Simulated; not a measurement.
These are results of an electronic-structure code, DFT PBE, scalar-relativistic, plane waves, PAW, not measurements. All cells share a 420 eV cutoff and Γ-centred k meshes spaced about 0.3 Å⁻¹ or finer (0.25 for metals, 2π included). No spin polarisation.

This relaxed SnBiO2 cell comes from a structure search over trial cells.

```
CELL_PARAMETERS angstrom
3.30626 0.00000 0.00000
-1.65313 2.86330 0.00000
0.00000 0.00000 16.75114
ATOMIC_POSITIONS crystal
Sn 0.00000 0.00000 0.15921
Sn 0.00000 0.00000 0.84079
Bi 0.33333 0.66667 0.41493
Bi 0.66667 0.33333 0.58507
O 0.66667 0.33333 0.22013
O 0.33333 0.66667 0.10161
O 0.33333 0.66667 0.77987
O 0.66667 0.33333 0.89839
```

Wave vectors count in units of this cell's reciprocal vectors.

Task: Is it a true minimum?

Result: No. The phonons on a 3×3×1 q mesh of the computed 8-atom cell go imaginary, to 22i cm⁻¹ at q = (0.00, 0.33, 0.00). (Phonon run: 12×12×2 k mesh, Gaussian smearing of 0.10 eV.) With atoms moved at random and symmetry off, it falls by 41 meV/atom into P1 (No. 1). Conventional cell: a = 3.303 Å, b = 3.303 Å, c = 16.913 Å, α = 86.2°, β = 86.2°, γ = 60.0°. Around Sn on its first site lie 6 O at 2.14–2.17 Å; Sn on its second site is surrounded by 6 O at 2.14–2.17 Å; Bi on its first site has 1 Bi at 3.05 Å, 6 Bi at 3.30 Å and 3 O at 3.63–3.78 Å; O on its first site is surrounded by 3 Sn at 2.16–2.17 Å, 3 O at 2.76 Å, 6 O at 3.30 Å and 3 Bi at 3.63–3.78 Å; 4 more sites not described.

```
Sn Bi O
1.0
     3.30253    0.00000    0.00000
     1.65057    2.86055    0.00000
     1.12670    0.64473   16.86317
Sn Bi O
2 2 4
Direct
  0.94274 0.94819 0.15922
  0.06071 0.04693 0.84066
  0.51507 0.52708 0.40968
  0.47503 0.48732 0.59064
  0.26212 0.26795 0.22002
  0.62255 0.62790 0.10198
  0.74110 0.72729 0.77988
  0.38068 0.36734 0.89792
```

No dispersion correction is applied, so the spacing and binding between layers, chains or molecules are poorly described. Spin–orbit coupling, which can matter for Bi, is left out. Phonons of metals hang on the k mesh and the smearing.

Wall time of the runs, where recorded: PBE cell relaxation (2 runs, 8 atoms), 1.7 to 8.3 min each on one thread; PBE phonon run, 9.9 min on 3 threads. They ran on Intel Xeon 6975P-C (Granite Rapids). Launch command of the longest: `dft run input.yaml --threads 3 --pin off --max-ram 7680MiB --backend cpu --events-out ev --progress --plain --runs-dir out`. This isn't a like-for-like benchmark. The hosts were shared, so the times are rough. The program was a development build.
